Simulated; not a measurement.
Computed with DFT PBE, scalar-relativistic, plane waves, PAW. Settings: cutoff 420 eV, Γ-centred meshes spaced at most about 0.3 Å⁻¹, and about 0.25 Å⁻¹ or finer for metals (2π included), Gaussian smearing. No spin polarisation.

Energies over the elements count from the elements' standard structures at the same level, with no fitted energy shifts.

All energies are static (0 K, no zero-point motion). The comparison covers the computed candidates alone.

A search for Ti₂Si₃ gave 6 distinct relaxed structures. Coordination counts Si atoms around Ti (those within 1.25 times the shortest such distance or 1.15 times the sum of covalent radii, 1.27 where that leaves under three; a plus sign parts nearer from farther groups). Cells relaxed within their symmetry can be saddle points.

Task: What is the best candidate for Ti₂Si₃?

Result: The one with the La2O3 (A sesquioxide) type, space group P-3m1 (No. 164), reached from: Pr2O3 type (P-3m1). It has a = 3.618 Å, c = 7.188 Å, 16.3 Å³/atom, no gap on the mesh. Around Ti lie 7 Si at 2.52–2.76 Å; Si on a site of symmetry -3m has 6 Ti at 2.52 Å; around Si on a site of symmetry 3m lie 3 Si at 2.38 Å and 4 Ti at 2.64–2.76 Å. Its energy over the elements is −0.46 eV/atom. Whether it is stable depends on the other phases of the system, which aren't compared here. An observed structure of this formula, if there is one, may be missing.

```yaml
crystal:
  lattice:
    - [3.61796, 0.00000, 0.00000]
    - [-1.80898, 3.13324, 0.00000]
    - [0.00000, 0.00000, 7.18753]
  atoms:
    - { symbol: Ti, position: [0.33333, 0.66667, 0.19507] }
    - { symbol: Ti, position: [0.66667, 0.33333, 0.80493] }
    - { symbol: Si, position: [0.00000, 0.00000, 0.00000] }
    - { symbol: Si, position: [0.33333, 0.66667, 0.57950] }
    - { symbol: Si, position: [0.66667, 0.33333, 0.42050] }
```

Task: How much higher is the P4/mmm structure with 27.9 Å³/atom and coordination Ti 1+4 (reached from: random cell)?

Result: 1.88 eV/atom. It has no gap on its mesh. It holds Si–Si nets (shortest 2.27 Å).

Task: How much higher is the R-3m structure with 15.2 Å³/atom and coordination Ti 9 (reached from: corundum type (R-3c), changed on relaxing)?

Result: 129 meV/atom. It has no gap on its mesh. It holds Si–Si nets (shortest 2.45 Å).
